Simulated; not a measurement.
The elements of this relaxed trial crystal are hidden behind letters.

```
lattice vectors (Å)
   4.7850    0.0000    0.0000
  -2.3925    4.1440    0.0000
   0.0000    0.0000    5.6565
fractional positions
X 0.3333 0.6667 0.7500
X 0.6667 0.3333 0.2500
Z 0.3333 0.6667 0.2500
Z 0.6667 0.3333 0.7500
```

These are results of an electronic-structure code, DFT PBE, scalar-relativistic, plane waves, PAW, not measurements. Settings of the last relaxation (4-atom cell): 420 eV, 6×6×4 k points, Gaussian smearing of 0.02 eV, no spin polarisation.

- Space group: P6_3/mmc (No. 194)
- Conventional cell: a = 4.785 Å, c = 5.656 Å
- Volume per atom: 28.04 Å³
- Density: 1.73 g/cm³
- Energy over the elements: −1.817 eV/atom
- Gap on the 6×6×4 mesh of the 4-atom cell: 4.74 eV

Energies are uncorrected and count from the elements' standard states at the same level.

Task: X is an s-block element of period 3 and Z is a p-block element of period 3. Which elements are they?

Result: X = Na, Z = Cl, so the formula is NaCl. Density times volume gives a mean mass of 1.73 × 28.04/1.6605 = 29.2 u per atom, and this set has 29.2 u. Among the elements that the hints allow, noble gases aside, only these give it. Around Na lie 5 Cl at 2.76–2.83 Å; around Cl lie 5 Na at 2.76–2.83 Å.

Kohn–Sham gaps at this level usually fall short of measured ones. A structure relaxed within its symmetry needn't be a true minimum.

Wall times with 4 atoms in the input, where recorded: PBE single point, 2.4 s; PBE cell relaxation, 35 s. They ran on one thread of Intel Xeon 6975P-C (Granite Rapids). Launch command: `dft run input.yaml --threads 1 --pin off --max-ram 2048MiB --backend cpu --events-out ev --progress --plain --runs-dir out`. This isn't a like-for-like benchmark. The hosts were shared with other jobs. The program was a development build.
